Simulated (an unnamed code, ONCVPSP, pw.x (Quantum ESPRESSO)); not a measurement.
# tungsten: does the ONCV potential hold in the solid?

W (Z = 74), optimised norm-conserving Vanderbilt (ONCV), made with ONCVPSP 4.0.1.1 (patched build) (LDA (Perdew-Wang 92), scalar-relativistic). Core [Xe] 4f14, reference 5d4 6s2. Waves: 6s: rc 2.90 bohr, ncon 4, nbas 9, qcut 2.8 1/bohr, 3 projectors, debl 2.6 Ha; p scattering state at 0.15 Ha: rc 3.00 bohr, ncon 4, nbas 8, qcut 2.3 1/bohr, 2 projectors, debl 3.4 Ha; 5d: rc 2.75 bohr, ncon 5, nbas 9, qcut 5 1/bohr, 2 projectors, debl 1.9 Ha. Local part: polynomial inside 1.90 bohr (lpopt 1, dvloc0 0 Ha). Core correction: Teter function fitted to the true core (icmod 2), fcfact 0.65.

In the p channel the program set the typed energies aside and used 0.050, 3.450 Ha.

Crystal test: bcc W in pw.x 7.5, no spin, 15³ k-points, Fermi–Dirac smearing 0.01 Ry, cutoffs 50/200 Ry. The reference is all-electron LAPW (unnamed code) with the same functional, mesh and smearing; V0 and B0 come from Birch–Murnaghan fits to the pressures at five volumes. Errors are pseudo minus all-electron; Δ is the rms difference of the E(V) curves that follow from these fits, minima aligned, over ±6 % about the mean V0. Mesh and smearing are coarse, so the numbers serve the comparison and aren't converged zero-temperature values; the lattice is a test structure that the element need not adopt.

```
V (Å³/atom)  P all-electron (GPa)  P pseudo (GPa)
     14.659                 18.54            1.85
     15.044                  8.50           -6.60
     15.430                 -0.34          -14.05
     15.816                 -8.12          -20.60
     16.201                -14.96          -26.35
```

All-electron: a0 = 3.136 Å (V0 = 15.41 Å³/atom), B0 = 332.7 GPa.

Pseudopotential: mean pressure error (GPa): -13.87; a0 (Å): 3.089; a0 error (%): -1.48; B0 error (%): +0.8; Δ (meV/atom): 49.6. The largest radius (3.00 bohr) exceeds half the bond length (2.57 bohr), so the spheres overlap, which is one possible source of error among others. This is a poor potential for the solid.

Question: At the middle volume, how do free energy and pressure move when the wave cutoff is lowered (ecutrho kept at four times it)?

Answer:

```json
{"cutoff (Ry)": "22", "shift of F (meV/atom)": "+39.1", "shift of P (GPa)": "-3.64"}
{"cutoff (Ry)": "30", "shift of F (meV/atom)": "+6.6", "shift of P (GPa)": "+0.06"}
{"cutoff (Ry)": "40", "shift of F (meV/atom)": "+2.1", "shift of P (GPa)": "+0.03"}
```

Input at the middle volume:

```
&control
  calculation='scf', prefix='x', pseudo_dir='./', outdir='./tmp', tstress=.true., disk_io='none'
/
&system
  ibrav=0, nat=1, ntyp=1, ecutwfc=50, ecutrho=200, nbnd=10,
  occupations='smearing', smearing='fd', degauss=0.01
/
&electrons
  conv_thr=1e-09, mixing_beta=0.4, electron_maxstep=70
/
ATOMIC_SPECIES
W 1.0 W.UPF
CELL_PARAMETERS angstrom
  -1.56832228 1.56832228 1.56832228
  1.56832228 -1.56832228 1.56832228
  1.56832228 1.56832228 -1.56832228
ATOMIC_POSITIONS crystal
W 0.0000 0.0000 0.0000
K_POINTS automatic
15 15 15 0 0 0
```

```bash
pw.x < W.scf.in > W.scf.out
```

Lines of the output:

```
Message from routine setup:
     using ibrav=0 with symmetry is DISCOURAGED, use correct ibrav instead
     lattice parameter (alat)  =       5.1333  a.u.
     unit-cell volume          =     104.1268 (a.u.)^3
     number of electrons       =         6.00
     number of Kohn-Sham states=           10
     kinetic-energy cutoff     =      50.0000  Ry
     charge density cutoff     =     200.0000  Ry
     scf convergence threshold =      1.0E-09
     Exchange-correlation= SLA  PW   NOGX NOGC
     number of k points=   120  Fermi-Dirac smearing, width (Ry)=  0.0100
     iteration #  1     ecut=    50.00 Ry     beta= 0.40
     total energy              =     -23.96344810 Ry
     estimated scf accuracy    <       0.04346867 Ry
     iteration #  2     ecut=    50.00 Ry     beta= 0.40
     total energy              =     -23.96052469 Ry
     estimated scf accuracy    <       0.00839030 Ry
     iteration #  3     ecut=    50.00 Ry     beta= 0.40
     total energy              =     -23.96185768 Ry
     estimated scf accuracy    <       0.00016483 Ry
     iteration #  4     ecut=    50.00 Ry     beta= 0.40
     c_bands:  1 eigenvalues not converged
     c_bands:  1 eigenvalues not converged
     total energy              =     -23.96187028 Ry
     estimated scf accuracy    <       0.00003489 Ry
     iteration #  5     ecut=    50.00 Ry     beta= 0.40
     total energy              =     -23.96187715 Ry
     estimated scf accuracy    <       0.00000062 Ry
     iteration #  6     ecut=    50.00 Ry     beta= 0.40
     total energy              =     -23.96187742 Ry
     estimated scf accuracy    <          5.2E-09 Ry
     iteration #  7     ecut=    50.00 Ry     beta= 0.40
     the Fermi energy is    15.6737 ev
!    total energy              =     -23.96187742 Ry
     estimated scf accuracy    <          3.8E-10 Ry
     smearing contrib. (-TS)   =      -0.00226157 Ry
     The total energy is F=E-TS. E is the sum of the following terms:
     one-electron contribution =      11.56564980 Ry
     hartree contribution      =       0.11507850 Ry
     xc contribution           =     -13.53749584 Ry
     ewald contribution        =     -22.10284831 Ry
     convergence has been achieved in   7 iterations
          total   stress  (Ry/bohr**3)                   (kbar)     P=     -140.48
     Message from routine punch:
     Nothing written, as per user request (disk_io='none')
```

The run at the middle volume (120 k-points, 7 iterations) took about 15 s on one core of a shared host (Neoverse-N1, 64 threads, 124 GiB, load 49).
